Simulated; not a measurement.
Theory: DFT PBE, scalar-relativistic, plane waves, PAW. Cutoff 420 eV, Γ-centred meshes of about 0.25 Å⁻¹ or finer for metals and 0.3 Å⁻¹ for insulators (2π included), Gaussian smearing. No spin polarisation.

Relaxed structures of B6C, with energies over the first row. Coordination counts B atoms around C (those within 1.25 times the shortest such distance or 1.15 times the sum of covalent radii, 1.27 where that leaves under three).

| # | form | sites | V (Å³/atom) | coordination | ΔE (meV/atom) |
| --- | --- | --- | --- | --- | --- |
| 1 | R3m | B 9b, 9b; C 3a | 9.5 | C 6 | 0 |
| 2 | Cm | B 2a, 2a, 4b, 4b; C 2a | 7.5 | C 5 | 2 |
| 3 | I4mm | B 8c, 2a, 2a; C 2a | 7.5 | C 5 | 26 |

A further structure, relaxed alike:

```cif
data_structure
_symmetry_space_group_name_H-M 'P4/mmm'
_symmetry_Int_Tables_number 123
_cell_length_a 2.9014
_cell_length_b 2.9014
_cell_length_c 5.7614
_cell_angle_alpha 90.000
_cell_angle_beta 90.000
_cell_angle_gamma 90.000
_cell_volume 48.50
loop_
_atom_site_label
_atom_site_type_symbol
_atom_site_symmetry_multiplicity
_atom_site_Wyckoff_symbol
_atom_site_fract_x
_atom_site_fract_y
_atom_site_fract_z
_atom_site_occupancy
B1 B 4 i 0.00000 0.50000 0.30354 1
B2 B 2 g 0.00000 0.00000 0.14790 1
C1 C 1 d 0.50000 0.50000 0.50000 1
```

Question: Place it among the others.

Answer: It is the lowest, 25 meV/atom below row 1, with space group P4/mmm (No. 123) and 6.9 Å³/atom. Counting B atoms around C, this cell has C 8 and row 1 has C 6. This cell holds B–B nets (shortest 1.70 Å); row 1 holds B–B bonds in all directions (shortest 1.70 Å). B on a site of symmetry 2mm is surrounded by 2 B at 1.71 Å and 2 C at 1.84 Å; B on a site of symmetry 4mm has 5 B at 1.70–1.71 Å; around C lie 8 B at 1.84 Å.

Even the lowest cell shown lies +0.56 eV/atom against the elements' standard structures at this level. For metals, differences of a few meV/atom aren't resolved. Trial moments fell under 0.15 μB along the way in P4/mmm, R3m and Cm; another start might hold them. With atoms moved at random, the further cell (by 189 meV/atom) fell into a lower structure and row 1 came back. Row 2 and row 3 had no clear such test and can be saddle points. The part of the Crystallography Open Database at hand lists B6C in space group No. 63, which no cell shown has. Some types were kept out of the candidates beforehand, so the set may lack a known form.

Wall time of the runs, where recorded: PBE single point (6 runs, 7 atoms), 12 to 38 s each on one thread; PBE cell relaxation (4 runs, 7 atoms), 58 s to 7.4 min each on one thread; PBE phonon run, 11 min on 3 threads. They ran on Arm Neoverse N1. Launch command of the longest: `dft run input.yaml --threads 3 --pin off --max-ram 7680MiB --backend cpu --events-out ev --progress --plain --runs-dir out`. This isn't a like-for-like benchmark. The hosts were shared, so the times are rough. The program was a development build.
